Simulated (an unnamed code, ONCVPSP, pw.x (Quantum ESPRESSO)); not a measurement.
pw.x on fcc Pa: one setting changed

Potential: optimised norm-conserving Vanderbilt (ONCV), ONCVPSP 4.0.1.1 (patched build), PBE; core [Xe] 4f14 5d10, reference 5f2 6s2 6p6 6d1 7s2; waves: 6s+7s: rc 2.80 bohr, ncon 4, nbas 7, qcut 4.9 1/bohr, 2 projectors; 6p: rc 2.75 bohr, ncon 4, nbas 7, qcut 4.5 1/bohr, 2 projectors, debl 2.1 Ha; 6d: rc 3.00 bohr, ncon 4, nbas 9, qcut 3 1/bohr, 1 projector; 5f: rc 2.10 bohr, ncon 4, nbas 8, qcut 8.4 1/bohr, 2 projectors, debl 2 Ha; local part: polynomial inside 1.90 bohr (lpopt 5, dvloc0 0 Ha); core correction: Teter function, fcfact 3.75, rcfact 1.45.

The reference run (k-mesh 12³, cutoffs 70/280 Ry, Fermi–Dirac 0.01 Ry, mixing_beta 0.4, conv_thr 1e-9, no spin) gives 1.03 GPa at 25.207 Å³/atom, where all-electron LAPW gives 0.66 GPa. This run, with its own iteration cap, changes degauss to 0.02.

```
&control
  calculation='scf', prefix='x', pseudo_dir='./', outdir='./tmp', tstress=.true., disk_io='none'
/
&system
  ibrav=0, nat=1, ntyp=1, ecutwfc=70, ecutrho=280, nbnd=14,
  occupations='smearing', smearing='fd', degauss=0.02
/
&electrons
  conv_thr=1e-09, mixing_beta=0.4, electron_maxstep=60
/
ATOMIC_SPECIES
Pa 1.0 Pa.UPF
CELL_PARAMETERS angstrom
  0.00000000 2.32718221 2.32718221
  2.32718221 0.00000000 2.32718221
  2.32718221 2.32718221 0.00000000
ATOMIC_POSITIONS crystal
Pa 0.0000 0.0000 0.0000
K_POINTS automatic
12 12 12 0 0 0
```

```bash
pw.x < Pa.scf.in > Pa.scf.out
```

Question: How does the run end?

Answer: It converges in 9 iterations; the free energy moves by -194.8 meV/atom and the pressure by +1.43 GPa. In a metal, with Fermi–Dirac smearing, F lies below its zero-width value by a term in the square of the width.

```
Message from routine setup:
     using ibrav=0 with symmetry is DISCOURAGED, use correct ibrav instead
     lattice parameter (alat)  =       6.2193  a.u.
     unit-cell volume          =     170.1053 (a.u.)^3
     number of electrons       =        13.00
     number of Kohn-Sham states=           14
     kinetic-energy cutoff     =      70.0000  Ry
     charge density cutoff     =     280.0000  Ry
     scf convergence threshold =      1.0E-09
     Exchange-correlation= PBE
     number of k points=    72  Fermi-Dirac smearing, width (Ry)=  0.0200
     iteration #  1     ecut=    70.00 Ry     beta= 0.40
     total energy              =     -96.09183399 Ry
     estimated scf accuracy    <       0.40970019 Ry
     iteration #  2     ecut=    70.00 Ry     beta= 0.40
     total energy              =     -96.16233304 Ry
     estimated scf accuracy    <       0.00155360 Ry
     iteration #  3     ecut=    70.00 Ry     beta= 0.40
     total energy              =     -96.16378958 Ry
     estimated scf accuracy    <       0.00081075 Ry
     [... 3 iterations left out ...]
     iteration #  7     ecut=    70.00 Ry     beta= 0.40
     total energy              =     -96.16410894 Ry
     estimated scf accuracy    <       0.00000014 Ry
     iteration #  8     ecut=    70.00 Ry     beta= 0.40
     total energy              =     -96.16410893 Ry
     estimated scf accuracy    <       0.00000016 Ry
     iteration #  9     ecut=    70.00 Ry     beta= 0.40
     the Fermi energy is    20.1109 ev
!    total energy              =     -96.16410896 Ry
     estimated scf accuracy    <          3.0E-10 Ry
     smearing contrib. (-TS)   =      -0.04131401 Ry
     The total energy is F=E-TS. E is the sum of the following terms:
     one-electron contribution =       6.65022779 Ry
     hartree contribution      =       7.04615116 Ry
     xc contribution           =     -21.72367306 Ry
     ewald contribution        =     -88.09550084 Ry
     convergence has been achieved in   9 iterations
          total   stress  (Ry/bohr**3)                   (kbar)     P=       24.63
     Message from routine punch:
     Nothing written, as per user request (disk_io='none')
```

The run took about 53 s on one core of a shared host (Neoverse-N1, 64 threads, 124 GiB, load 57).

The version of Quantum ESPRESSO was 7.5.
